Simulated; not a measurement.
# In2Si2O7 — ¹⁷O NMR of the central transition

Cell: a structure deposited in the COD whose atoms were relaxed with PBE, the cell held.

Space group Fd-3m:1 (No. 227); a = 9.4130 Å.

| site | Wyckoff | site symmetry | x | y | z |
| --- | --- | --- | --- | --- | --- |
| In | 16c | .-3m | 0.6250 | 0.6250 | 0.1250 |
| Si | 16d | .-3m | 0.1250 | 0.1250 | 0.6250 |
| O9 | 8a | -43m | 0.7500 | 0.7500 | 0.2500 |
| O11 | 48f | 2.mm | 0.0537 | 0.2500 | 0.7500 |

One atom of each set is listed; the run and its k-mesh use a cell of 22 atoms with edges of 6.66, 6.66, 6.66 Å.

The numbers come from a DFT calculation (PBE, plane waves and PAW, scalar-relativistic, 420 eV cutoff, Γ-centred 4×4×4 k-points, fixed occupations).

¹⁷O has I = 5/2 and Q = -25.58 mb (Pyykkö 2018); at 11.7 T its Larmor frequency is ν₀ = 67.6 MHz. Only the quadrupole interaction is simulated: positions count from each site's isotropic chemical shift, and J coupling is left out, as are shift anisotropy and dipolar coupling, which fast spinning averages.

Q: Give C_Q, η, the quadrupolar product P_Q = |C_Q|(1 + η²/3)^½, the second-order isotropic shift and the breadth of the pattern (fast magic-angle spinning) for each O site.

A: 

| site | first shell | C_Q (MHz) | η | P_Q (MHz) | δ_QIS (ppm) | breadth (kHz) |
| --- | --- | --- | --- | --- | --- | --- |
| O9 | 4 In at 2.04 Å | 0 | – | 0 | 0 | 0 |
| O11 | 2 Si at 1.79 Å, angle 136°; also 2 In at 2.37 Å | -3.28 | 0.95 | 3.73 | -18.3 | 2.74 |

δ_QIS = −(ν_Q²/30ν₀²)[I(I+1) − 3/4](1 + η²/3) × 10⁶ ppm with ν_Q = 3|C_Q|/[2I(2I−1)]; it falls as 1/B₀² in ppm, and the breadth as 1/B₀ in kHz.

O9 sits on a cubic site, where every gradient vanishes.

The run behind this (22 atoms in its input) took 2.8 min of wall time on one thread of Intel Xeon Platinum 8488C (Sapphire Rapids), with a peak memory of 0.93 GiB. Command: `dft run input.yaml --threads 1 --pin off --max-ram 3072MiB --backend cpu --events-out ev --progress --plain --runs-dir out`. The host was shared with other jobs. The program was a development build.
